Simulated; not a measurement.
## Structure search for Zn2Si2N

Theory: DFT PBE, scalar-relativistic, plane waves, PAW. Settings: cutoff 420 eV, Γ-centred meshes spaced at most about 0.3 Å⁻¹, and about 0.25 Å⁻¹ or finer for metals (2π included), Gaussian smearing. Spin is collinear in cells that carry moments; the others ran without spin or lost their moments.

The zero of energy is the elements' standard structures at the same level (N₂ as a molecule); no fitted shifts are applied.

Temperature and zero-point effects are left out. Only the structures computed here compete, so a lower one can exist. No dispersion correction is applied, so the spacing and binding between layers, chains or molecules are poorly described (Cmmm), and this can change margins and order among such cells. The magnetic state reached may not be the lowest.

Invented guesses were relaxed alike, and ends that match in structure, energy and magnetic state were merged. ΔE counts from the first row. Coordination counts Si or Zn atoms around N (for each partner element, those within 1.25 times its shortest distance or 1.15 times the sum of covalent radii, where it is the nearest in units of that sum or under 1.3; the shortest distance is added where it is long for a bond). The ends were matched against large subsets of the Crystallography Open Database and the Materials Project, so a missing match doesn't prove that a structure is unreported.

| # | reached from | type and space group | atoms | Å³/atom | coordination | ΔE (meV/atom) | gap on mesh (eV) | moments | in databases |
| --- | --- | --- | --- | --- | --- | --- | --- | --- | --- |
| 1 | random cell | P-6m2 (No. 187) | 5 | 15.0 | N 3 | 0 | 0.00 | none | no match |
| 2 | random cell | Cmmm (No. 65) | 5 | 16.1 | N 4 | 137 | 0.00 | none | no match |
| 3 | random cell | P4/mmm (No. 123) | 5 | 18.7 | N 2 | 560 | 0.00 | parallel, 0.7 μB | no match |
| 4 | random cell | P4/mmm (No. 123) | 5 | 14.6 | N 8 from 2.6 Å | 696 | 0.00 | none | no match |
| 5 | ErSi2Pd2 type (I4/mmm) | I4/mmm (No. 139) | 5 | 15.0 | N 8 from 2.6 Å | 721 | 0.00 | none | no match |
| 6 | random cell | P4/mmm (No. 123) | 5 | 18.9 | N 4 from 2.2 Å | 810 | 0.00 | none | no match |
| 7 | EuAl2Ga2 type (I4/mmm) | I4/mmm (No. 139) | 5 | 15.2 | N 8 from 2.6 Å | 894 | 0.00 | none | no match |

The lowest: Space group P-6m2 (No. 187), hexagonal, a = 2.989 Å, c = 9.713 Å. Zn has 4 Si at 2.70–2.76 Å, 6 Zn at 2.99 Å and 3 N at 3.21 Å; Si on its first site has 6 Zn at 2.76 Å and 6 Si at 2.99 Å; Si on its second site has 3 N at 1.73 Å and 2 Zn at 2.70 Å; N is surrounded by 3 Si at 1.73 Å, 6 N at 2.99 Å and 6 Zn at 3.21 Å. Its energy over the elements is +0.20 eV/atom. The separate elements lie lower, so it is unstable against them. An observed structure of this formula, if there is one, may be missing.

```cif
data_structure
_symmetry_space_group_name_H-M 'P-6m2'
_symmetry_Int_Tables_number 187
_cell_length_a 2.9888
_cell_length_b 2.9888
_cell_length_c 9.7127
_cell_angle_alpha 90.000
_cell_angle_beta 90.000
_cell_angle_gamma 120.000
_cell_volume 75.14
loop_
_atom_site_label
_atom_site_type_symbol
_atom_site_symmetry_multiplicity
_atom_site_Wyckoff_symbol
_atom_site_fract_x
_atom_site_fract_y
_atom_site_fract_z
_atom_site_occupancy
Zn1 Zn 2 h 0.33333 0.66667 0.27842 1
Si1 Si 1 b 0.00000 0.00000 0.50000 1
Si2 Si 1 c 0.33333 0.66667 0.00000 1
N1 N 1 a 0.00000 0.00000 0.00000 1
```

The second: Space group Cmmm (No. 65), orthorhombic, a = 5.945 Å, b = 10.520 Å, c = 2.575 Å. Zn has 2 Zn at 2.58 Å and 4 Si at 2.71 Å; Si has 2 N at 1.87 Å, 3 Si at 2.58–2.72 Å and 4 Zn at 2.71 Å; N has 4 Si at 1.87 Å. Counting Si or Zn atoms around N, the first has N 3 and the second has N 4. Cells relaxed within their symmetry can be saddle points. Some types were kept out of the candidates beforehand, so the set may lack a known form.

The ordering mainly reflects how well each structure satisfies nitrogen's preference for short, strong bonds to silicon. In the lowest cell, N sits in a flat Si–N sheet with three Si neighbours at 1.73 Å, a normal silicon nitride bond length, while the remaining Si lies among Zn in an intermetallic slab. The Cmmm cell gives N four Si neighbours, but at a stretched 1.87 Å, which probably offsets the gain in number. The four cells where N has only long contacts are the highest, though contact length alone does not order them: row 6, from 2.2 Å, lies above rows 4 and 5, from 2.6 Å.

The absence of a gap throughout fits the composition, since one N per formula unit cannot take up all the valence electrons of Zn and Si, and the rest probably occupy Zn–Si and Si–Si states. The positive formation energy is also reasonable, as Zn and Si form no stable binary compound. Because Si₃N₄ is strongly bound, decomposition into it, Zn and Si should be more favourable still than decomposition into the elements.
